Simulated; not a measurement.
Level of theory: DFT PBE, scalar-relativistic, plane waves, PAW, and for the lanthanide a 4f-in-core norm-conserving potential. Settings: cutoff 660 eV, Γ-centred meshes spaced at most about 0.3 Å⁻¹, and about 0.25 Å⁻¹ or finer for metals (2π included), Gaussian smearing. No spin polarisation.

Temperature and zero-point effects are left out.

Two forms of PrS2 were relaxed alike.

A.

```
CELL_PARAMETERS angstrom
2.76577 -3.56853 0.00000
2.76577 3.56853 0.00000
0.00000 0.00000 3.79715
ATOMIC_POSITIONS crystal
Pr 0.50000 0.50000 0.00000
S 0.00000 0.50000 0.50000
S 0.50000 0.00000 0.50000
```

B.

```
CELL_PARAMETERS angstrom
4.00462 0.00000 0.00000
0.00000 4.00462 0.00000
0.00000 0.00000 8.29824
ATOMIC_POSITIONS crystal
Pr 0.50000 0.00000 0.27385
Pr 0.00000 0.50000 0.72615
S 0.50000 0.00000 0.63319
S 0.00000 0.50000 0.36681
S 0.00000 0.00000 0.00000
S 0.50000 0.50000 0.00000
```

Problem. Which form is favoured at zero pressure, and by what margin per atom?

Solution. B is lower, by 197 meV/atom. A has space group Cmmm (No. 65), 25.0 Å³/atom and no gap on its mesh; B has space group P4/nmm (No. 129), 22.2 Å³/atom and no gap. Counting S atoms around Pr (those within 1.25 times the shortest such distance or 1.15 times the sum of covalent radii, 1.27 where that leaves under three), A has Pr 8 and B has Pr 9. The denser one is the lower, and pressure would at first widen the difference. In A, around Pr lie 8 S at 2.95 Å; around S lie 2 S at 2.77 Å and 4 Pr at 2.95 Å. In B, around Pr lie 9 S at 2.93–3.03 Å; S on a site of symmetry 4mm is surrounded by 5 Pr at 2.93–2.98 Å; S on a site of symmetry -4m2 has 4 S at 2.83 Å and 4 Pr at 3.03 Å. Both come from invented guesses. The lowest form computed isn't among them: it has space group P2_1/c (No. 14), 22.7 Å³/atom, is reached from a cell as deposited in COD and lies 76 meV/atom below the best shown.

In Cmmm an odd number of valence electrons (the lanthanide is held trivalent, its 4f shell in the core) allows no gap without spin; another valence of the lanthanide, a larger cell or a magnetic state could open one. Cells relaxed within their symmetry can be saddle points. Some structure types and database cells were kept out of the candidates from the start, so a known form may be missing.

The lanthanide is trivalent by construction, without f bands, f moments or other valences.
